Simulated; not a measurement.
An input:

```yaml
crystal:
  lattice:
    - [5.9476124955, 1.0e-10, 0.0]
    - [-2.9738062478, 5.1507835129, 0.0]
    - [0.0, 0.0, 1.2762415416]
  atoms:
    - { symbol: C, position: [0.0, 1.0, 0.0] }
    - { symbol: C, position: [0.3333333333, 0.6666666667, 0.5] }
    - { symbol: C, position: [0.6666666667, 0.3333333333, 0.5] }
hamiltonian:
  xc: r2scan
  pseudopotentials:
    kind: paw
    paw:
      C: "pseudopotentials/C.paw"
basis:
  ecutwfc: 500
  fft_grid_basis: typed
kpoints:
  mp_grid: { grid: [8, 8, 32], shift: [0, 0, 0] }
magnetization:
  spin_polarized: false
scf:
  occupations: { method: fermi_dirac, width: 0.1 }
```

Terminal output

```
Engine: dft, x86_64-unknown-linux-gnu
Pseudopotentials: kind: paw
Pseudopotential: C, paw, valence charge 4, recommended cutoff 500 eV (meta_gga) 
Functional definition: r2SCAN
  parameter k0 = 0.174
  parameter k1 = 0.065
  parameter a1 = 4.9479
  exchange = r2scan_x(k0 = k0, k1 = k1, a1 = a1)
  correlation = r2scan_c
Crystal: 3 atoms, lattice volume = 39.097 Å³
Basis set: ecut = 500 eV, 989 PW (Γ), exchange–correlation on 180×180×40 points (64 copies of the dense FFT grid, shifted against one another)
Bands: 10, of which v1, the nominal top of the filled ones, is band 6 counted from 1 (5 counted from 0)
Symmetry: 24 space group operations
Space group: P6/mmm (ITA 191), of the structure as read, at distance tolerance 3.4e-5 Å
k-points: 170 of 2048
Non-local potential: C, projectors of the file, l = 0: 2, l = 1: 2, l = 2: 1
PAW form: soft (Blöchl's): semilocal exchange-correlation on the pseudo side does not see the compensation charge
PAW frozen core: C, regenerated for the run's functional (the file was generated under x = pbe(κ = 0.804, μ = 0.2195149727645171), c = pbe(β = 0.06672455060314922))
PAW one-centre angular grid: C, 302 points (default); XC on 239 of its mesh's 2573 points in the sphere
Initial density: superposition of atomic densities (neutral atoms: chi_scale 0, normalization atom), corrected by the library's trained network
Initial wavefunctions: pseudopotential atomic-orbital guess
Functional: x = r2scan, c = r2scan; τ floored in thin density (d = 2e-4 eV/Å³)
SCF iter   1: F=—  HF=-751.898675 eV  |F-HF|=—  |Δ(HF+E_count)|=         —  Δρ=7.24e-3  dr2=1.56e-2  dr2_τ=5.87e-1  ethr=1.77e-3  ⟨swp⟩=5.3  Hψ=10695  notcnv=0
SCF iter   2: F=—  HF=-751.915556 eV  |F-HF|=—  |Δ(HF+E_count)|=   1.69e-2  Δρ=1.31e-3  dr2=3.03e-4  dr2_τ=1.21e-4  ethr=1.30e-4  ⟨swp⟩=2.5  Hψ=4526  notcnv=0  defer=37
SCF iter   3: F=—  HF=-751.915589 eV  |F-HF|=—  |Δ(HF+E_count)|=   3.33e-5  Δρ=4.63e-4  dr2=2.96e-5  dr2_τ=1.89e-6  ethr=2.52e-6  ⟨swp⟩=2.4  Hψ=2792  notcnv=0  defer=37
SCF iter   4: F=—  HF=-751.915595 eV  |F-HF|=—  |Δ(HF+E_count)|=   5.83e-6  Δρ=1.24e-4  dr2=2.49e-6  dr2_τ=2.33e-7  ethr=2.47e-7  ⟨swp⟩=1.7  Hψ=2237  notcnv=0  defer=37
iter 5 did not close the SCF: its close was put off for the readings that it lacked (scf_convergence_deferred on its scf_iter line)
SCF iter   5: F=-751.915595 eV  HF=-751.915595 eV  |F-HF|=8.40e-9  |Δ(HF+E_count)|=   5.09e-7  Δρ=1.81e-5  dr2=6.22e-8  dr2_τ=5.38e-9  ethr=2.08e-8  ⟨swp⟩=2.5  Hψ=2682  notcnv=0  defer=37
SCF iter   6: F=-751.915595 eV  HF=-751.915595 eV  |F-HF|=1.22e-10  |Δ(HF+E_count)|=   1.81e-8  Δρ=2.00e-6  dr2=9.93e-10  dr2_τ=6.45e-11  ethr=5.18e-10  ⟨swp⟩=1.0  Hψ=5173  notcnv=0
SCF 1 converged in 6 iterations: F = -751.915595 eV  dr2 = 9.93e-10
SCF converged after 6 iterations
Free energy (F): -751.915595 eV
Harris-Foulkes:  -751.915595 eV  (|F-HF|=1.22e-10)
Internal energy: -751.904361 eV  (E = F + TS)
E sigma→0 (E₀):  -751.909978 eV
Entropy (-TS):   -0.011235 eV (-3.745 meV/atom)
Fermi energy:    2.532615 eV
--- Per-component energies (eV) ---
  E_band       = -76.950939
  E_kinetic    = 265.340598
  E_local      = -531.414185  (includes V_loc(G=0)·N_el)
  E_nonlocal   = 82.703238
  E_hartree    = 153.329717
  E_xc         = -137.710834
  E_vxc        = -191.090465  (∫ρ·V_xc dr)
  E_paw        = -302.889000  (= ΣΔE_a)
  E_vpaw       = -20.535807  (= ΣTr[D̂ρ^β])
  E_aug_tail   = 0.000013  (compensation charges beyond the density's cutoff)
  E_vtau       = 11.386355  (kinetic-family band-sum trace: ∫τ·v_τ [+ j·A + Jᵃ·Aᵃ] dr)
  E_ewald      = -281.189586
  E_core_change = -0.074321  (= ΣΔE_core)
  E_smearing   = -0.011235  (= −TS)
  E_closure    = 0.000000  (closes the sum)
  Σ components = -751.915595   (vs F -751.915595, Δ=0.00e0)
```

Command:

```sh
dft run input.yaml --threads 1 --pin off --max-ram 3584MiB --backend cpu --events-out ev --progress --plain --runs-dir out
```

On 1 thread of Intel(R) Xeon(R) Platinum 8259CL CPU @ 2.50GHz (Skylake/Cascade Lake) (shared host) this took about 15 s of wall time and 15 s of CPU time.
